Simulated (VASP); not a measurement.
Molecule: C3OH4, in a box.

```
C O H
1.0
    14.30880    0.00000    0.00000
     0.00000   14.80880    0.00000
     0.00000    0.00000   15.30880
C O H
3 1 4
Direct
  0.53885 0.49897 0.42919
  0.51406 0.47177 0.50949
  0.45265 0.52740 0.56447
  0.42730 0.50678 0.63828
  0.58437 0.45868 0.38738
  0.51381 0.56327 0.40290
  0.53807 0.40784 0.53736
  0.42944 0.59235 0.53376
```

Program: VASP 6.6.1. Alike in all runs: task single point; no spin polarisation; cell as given; k mesh 1 × 1 × 1; cutoff (eV) 400; smearing gaussian 0.01 eV.

Question: Order these runs on this cell by their band gap on the k mesh, lowest first.
A. level LDA; potentials or basis VASP PAW LDA potentials, release 64 (C, O, H)
B. level RPBE; potentials or basis VASP PAW PBE potentials, release 64 (C, O, H)
C. level HSE06+D3(BJ); potentials or basis VASP PAW PBE potentials, release 64 (C, O, H); grid for exact exchange (PRECFOCK) Fast; screening parameter 0.2 1/A

Answer: A (2.79 eV), B (2.95 eV), C (4.80 eV).

Caveats: the standard files for N, O and F lose accuracy on very short bonds.

Wall time of the runs with 8 atoms in the input: LDA single point, 30 s; RPBE single point, 52 s; HSE06+D3(BJ) single point, 99 s. They ran on 4 MPI ranks of Intel Xeon Platinum 8488C (Sapphire Rapids). Launch command: `mpirun -np 4 vasp_gam > vasp.out`. Each time covers all that its run computed. The hosts were shared, so the times are rough.
